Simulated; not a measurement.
**Relaxing TaCo3**

All numbers below come from an electronic-structure code, DFT PBE, scalar-relativistic, plane waves, PAW.

The start puts TaCo3 on the Li3N structure type (P6/mmm, No. 191), with Ta in place of N, Co in place of Li, at a guessed volume.

The final relaxation ran on this input, with the default PAW datasets:

```yaml
crystal:
  lattice:
    - [4.2844722176, 0.0, 0.0]
    - [-2.1422361088, 3.7104617822, 0.0]
    - [0.0, 0.0, 4.6324096514]
  atoms:
    - { symbol: Ta, position: [0.0, 0.0, 0.0] }
    - { symbol: Co, position: [0.0, 0.0, 0.5], spin: -1.07 }
    - { symbol: Co, position: [0.3333333333, 0.6666666667, 0.0], spin: 1.3 }
    - { symbol: Co, position: [0.6666666667, 0.3333333333, 0.0], spin: 1.3 }
basis:
  ecutwfc: 420
kpoints:
  mp_grid: { grid: [12, 12, 10] }
hamiltonian:
  xc: pbe
scf:
  occupations: { method: gaussian, width: 0.1 }
output:
  forces: true
  stress: true
  eigenvalues: true
  populations: true
  write_density: true
  write_potential: true
  elf: true
  volumetric_format: npy
magnetization:
  spin_polarized: true
relax:
  adjacent_minimum: "off"
  f_tol: 0.01
  max_steps: 80
  cell: { stress_tol: 0.05 }
```

Launched as:

```bash
dft run input.yaml --threads 1 --pin off --max-ram 2560MiB --backend cpu --events-out ev --progress --plain --runs-dir out
```

Time: 2.8 min on 1 thread of Intel(R) Xeon(R) Platinum 8259CL CPU @ 2.50GHz (Skylake/Cascade Lake), with other jobs on the host, peak memory 0.82 GiB.

The program printed at the end:

```
SCF converged after 10 iterations
Magnetization: 1.0605 μB (32.5303 up, 31.4697 down)
Absolute magnetization: 3.7563 μB (∫|ρ↑−ρ↓|, with the PAW one-centre terms)
Spin contamination: 0.9619 ħ² per cell (⟨S²⟩ above its minimum at these occupations)
Per-site moments (μB) at R_I (Å): [(-0.065074, 0.955434), (-1.080324, 0.955434), (1.169424, 1.020377), (1.169424, 1.020377)]
Free energy (F): -25305.025138 eV
Harris-Foulkes:  -25305.025138 eV  (|F-HF|=1.82e-11)
Internal energy: -25304.987274 eV  (E = F + TS)
E sigma→0 (E₀):  -25305.006206 eV
Entropy (-TS):   -0.037863 eV (-9.466 meV/atom)
Fermi energy:    11.503496 eV
--- Per-component energies (eV) ---
  E_band       = -1281.923796
  E_kinetic    = 1726.281127
  E_local      = -12731.494729  (includes V_loc(G=0)·N_el)
  E_nonlocal   = 1398.505367
  E_hartree    = 5370.344296
  E_xc         = -688.598474
  E_vxc        = -810.232738  (∫ρ·V_xc dr)
  E_paw        = -12956.961744  (= ΣΔE_a)
  E_vpaw       = -1605.671849  (= ΣTr[D̂ρ^β])
  E_aug_tail   = 0.000403  (compensation charges beyond the density's cutoff)
  E_ewald      = -7423.063520
  E_smearing   = -0.037863  (= −TS)
  E_closure    =  0.000000  (closes the sum)
  Σ components = -25305.025138   (vs F -25305.025138, Δ=0.00e0)
--- Forces (eV/Å), atoms counted from 1 ---
  atom   1  Ta     0.00000000     0.00000000     0.00000000
  atom   2  Co     0.00000000     0.00000000     0.00000000
  atom   3  Co     0.00000000     0.00000000     0.00000000
  atom   4  Co     0.00000000     0.00000000     0.00000000
  max |Σ_I F_I| component: 1.85e-17 eV/Å
--- Stress (GPa, compression-positive) ---
        0.047343       0.000000       0.000000
        0.000000       0.047343       0.000000
        0.000000       0.000000       0.035030
  P = ⅓ Tr σ = 0.0432 GPa (0.432 kbar)
  k-point 0 ↑: bands = ["-83.9138", "-83.8835", "-82.4957", "-56.0028", "-47.2991", "-47.2991", "-47.1772", "-47.1772", "-47.1235", "-47.0972", "-46.3412", "-45.6139", "-45.6139", "-22.7535", "-22.5607", "-22.5607", "4.5565", "7.5048", "8.8398", "8.8398", "9.1319", "9.1319", "9.2293", "9.2293", "9.2940", "9.3937", "9.3937", "10.4021", "10.4021", "10.4498", "10.6625", "10.6625", "11.7852", "11.7852", "12.5567", "12.5878", "14.7074", "14.7074", "17.5327", "17.5327", "18.6573"]
  k-point 1 ↑: bands = ["-83.9138", "-83.8835", "-82.4956", "-56.0032", "-47.2991", "-47.2991", "-47.1772", "-47.1772", "-47.1235", "-47.0972", "-46.3402", "-45.6139", "-45.6139", "-22.7589", "-22.5608", "-22.5608", "4.6078", "7.5898", "8.8824", "8.8824", "9.1313", "9.1313", "9.2234", "9.2234", "9.3330", "9.3951", "9.3951", "10.4322", "10.4322", "10.4564", "10.6610", "10.6610", "11.7571", "11.7571", "11.8236", "13.1273", "14.4669", "14.4669", "17.8271", "17.8271", "18.7080"]
  k-point 2 ↑: bands = ["-83.9138", "-83.8835", "-82.4956", "-56.0042", "-47.2991", "-47.2991", "-47.1772", "-47.1772", "-47.1235", "-47.0972", "-46.3375", "-45.6140", "-45.6140", "-22.7732", "-22.5612", "-22.5612", "4.7457", "7.8250", "8.9999", "8.9999", "9.1291", "9.1291", "9.2092", "9.2092", "9.4007", "9.4007", "9.4620", "10.4739", "10.5162", "10.5162", "10.6565", "10.6565", "11.0431", "11.6774", "11.6774", "13.3060", "13.9504", "13.9504", "18.5121", "18.5121", "18.8617"]
  k-point 113 ↓: bands = ["-83.7243", "-82.5430", "-82.5430", "-56.0510", "-47.2728", "-46.9504", "-46.9504", "-46.0414", "-45.9664", "-45.9664", "-45.8835", "-45.6790", "-45.6790", "-22.8505", "-22.6411", "-22.6411", "7.7677", "7.7677", "8.2212", "9.0230", "9.0230", "9.3825", "9.4239", "9.4239", "9.6920", "10.0845", "10.0845", "10.3913", "11.2139", "11.2139", "11.8261", "11.8629", "11.8880", "12.1303", "12.1303", "12.6421", "12.6421", "12.7979", "14.8719", "14.8719", "16.4862"]
--- Relaxed structure (1 steps of the walk, 1 accepted, 1 SCFs on fresh bases) ---
  F+E_penalty+E_count = -25305.02513765 eV   max|allowed force component| = 2.405e-16 eV/Å   (the final SCF, on the basis selected at the relaxed cell)
  cell:  # Å, volume = 73.6431 Å³
    - [4.284472, 0.0, 0.0]
    - [-2.142236, 3.710462, 0.0]
    - [0.0, 0.0, 4.632410]
  atoms:
    - { symbol: Ta, position: [0.0, 0.0, 0.0] }
    - { symbol: Co, position: [0.0, 0.0, 0.500000] }
    - { symbol: Co, position: [0.333333, 0.666667, 0.0] }
    - { symbol: Co, position: [0.666667, 0.333333, 0.0] }
--- Löwdin populations: 4 sites ---
  site symbol q [e]    m [muB]
     0     Ta     13.1934    -0.1404
     1     Co     16.7366    -1.1717
     2     Co     16.7893     1.1964
     3     Co     16.7893     1.1964
  spilling = 0.007679 (of n_electrons = 64.000000)
```

Total energies depend on the potentials used, so only differences within one code and one set of settings carry meaning.

The result has space group P6/mmm (No. 191). Ta is coordinated by 2 Co at 2.32 Å and 6 Co at 2.47 Å; Co on Wyckoff site b (1 atom of the primitive cell) is coordinated by 2 Ta at 2.32 Å; Co on Wyckoff site c (2 atoms of the primitive cell) is coordinated by 3 Ta at 2.47 Å and 3 Co at 2.47 Å.

Against the elements it lies at 1.43 eV/atom. The zero of energy is the elements' standard structures at the same level; no fitted shifts are applied.

For metals, differences of a few meV/atom aren't resolved. Spin–orbit coupling is left out.

A structure relaxed within its symmetry needn't be a true minimum.